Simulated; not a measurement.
ZrO2 (1T monolayer) was relaxed with 3 functionals in a plane-wave code, cell and atoms free, the symmetry of the start kept (meshes: PBE 12×12×1, r2SCAN 12×12×1, PBEsol 12×12×1). No spin polarisation. The prototype was imposed, so other structures may be more stable.

The r2SCAN result:
```
Zr O
1.0
     3.26622    0.00000    0.00000
    -1.63311    2.82863    0.00000
     0.00000    0.00000   29.28267
Zr O
1 2
Direct
  0.00000 0.00000 0.30735
  0.33333 0.66667 0.33995
  0.66667 0.33333 0.27475
```
Periodic in the plane only; c spans the vacuum.

In-plane lattice: a = 3.266 Å, b = 3.266 Å, γ = 120.0°; thickness between the outer nuclei 1.91 Å. Around Zr lie 6 O at 2.11 Å; around O lie 3 Zr at 2.11 Å.

Problem. Order the functionals by the relaxed area, smallest first.
A. PBE
B. PBEsol
C. r2SCAN

Solution. B (3.04 Å²/atom), C (3.08 Å²/atom), A (3.10 Å²/atom).

Problem. How does the cell change with PBEsol?

Solution. a = 3.248 Å; the area differs by -1.1 % from r2SCAN's. Around Zr lie 6 O at 2.11 Å; around O lie 3 Zr at 2.11 Å.

Problem. How does the cell change with PBE?

Solution. a = 3.277 Å; the area differs by +0.6 % from r2SCAN's. Around Zr lie 6 O at 2.12 Å; around O lie 3 Zr at 2.12 Å.

Problem. Held at the r2SCAN cell, what mean stress does PBE find, and does its sign point to its own minimum?

Solution. Yes. PBE +1.26 N/m, and its relaxed area is +0.6 % from r2SCAN's. Compression counts positive, so a positive stress asks for a larger cell.
